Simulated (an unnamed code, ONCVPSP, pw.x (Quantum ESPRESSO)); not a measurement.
**arsenic (As): does the ONCV potential hold in the solid?**

```
Element                 : arsenic (As)
Generator               : ONCVPSP 4.0.1.1 (patched build)
Type                    : optimised norm-conserving Vanderbilt (ONCV)
Functional              : LDA (Perdew-Wang 92)
Relativity              : scalar-relativistic
Frozen core             : [Ar] 3d10
Valence charge          : 5
Reference configuration : 4s2 4p3
Partial waves           : 4s: rc 1.75 bohr, ncon 4, nbas 7, qcut 3.9 1/bohr, 2 projectors, debl 0.5 Ha; 4p: rc 1.70 bohr, ncon 4, nbas 8, qcut 5.7 1/bohr, 2 projectors, debl 3.6 Ha; d scattering state at 0.15 Ha: rc 1.75 bohr, ncon 4, nbas 7, qcut 4.8 1/bohr, 2 projectors, debl 2.7 Ha
Local potential         : polynomial inside 1.40 bohr (lpopt 5, dvloc0 -1 Ha)
Core correction         : none
```

In the s channel the program set the typed energies aside and used -0.540, 0.250 Ha.

Atomic tests: cutoffs needed: 17 Ha and 37 Ha (the cutoffs (Ha) at which the residual kinetic energy of the hardest occupied pseudo-wave falls to 1 and 0.1 mHa per electron) The cutoffs count occupied waves only; projector 2 of the d channel, the hardest unoccupied one, needs 77 Ha at the loose tolerance.; ghost test: no bound ghost flagged; GHOST(+) flagged for d at 6.3 eV, s at 94.5 eV; largest excitation error: +97 meV (all-electron minus pseudo) for 4s2 4p0, out of 4 test configurations.

Crystal test: bcc As in pw.x 7.5, no spin, 14³ k-points, Fermi–Dirac smearing 0.01 Ry, cutoffs 85/340 Ry. The reference is all-electron LAPW (unnamed code) with the same functional, mesh and smearing; V0 and B0 come from Birch–Murnaghan fits to the pressures at five volumes. Errors are pseudo minus all-electron; Δ is the rms difference of the E(V) curves that follow from these fits, minima aligned, over ±6 % about the mean V0. Mesh and smearing are coarse, so the numbers serve the comparison and aren't converged zero-temperature values; the lattice is a test structure that the element need not adopt.

All-electron: a0 = 3.295 Å (V0 = 17.88 Å³/atom), B0 = 97.1 GPa.

**Question.** How far does the potential miss the all-electron equation of state?

**Answer.** mean pressure error (GPa): -1.97; a0 (Å): 3.272; a0 error (%): -0.69; B0 error (%): +0.4; Δ (meV/atom): 7.8. This is a poor potential for the solid. The generator flags a localised state at positive energy (d at 6 eV).

```tsv
V (Å³/atom)	P all-electron (GPa)	P pseudo (GPa)
16.961	5.73	3.35
17.408	2.75	0.60
17.854	0.14	-1.80
18.300	-2.15	-3.91
18.747	-4.16	-5.75
```

**Question.** At the middle volume, how do free energy and pressure move when the wave cutoff is lowered (ecutrho kept at four times it)?

**Answer.**

```
cutoff (Ry)  shift of F (meV/atom)  shift of P (GPa)
         38                  +66.9             +0.84
         51                  +48.1             +0.16
         68                  +17.0             +0.13
```

The run at the middle volume (104 k-points, 5 iterations) took about 26 s on one core of a shared host (Neoverse-N1, 64 threads, 124 GiB, load 64).
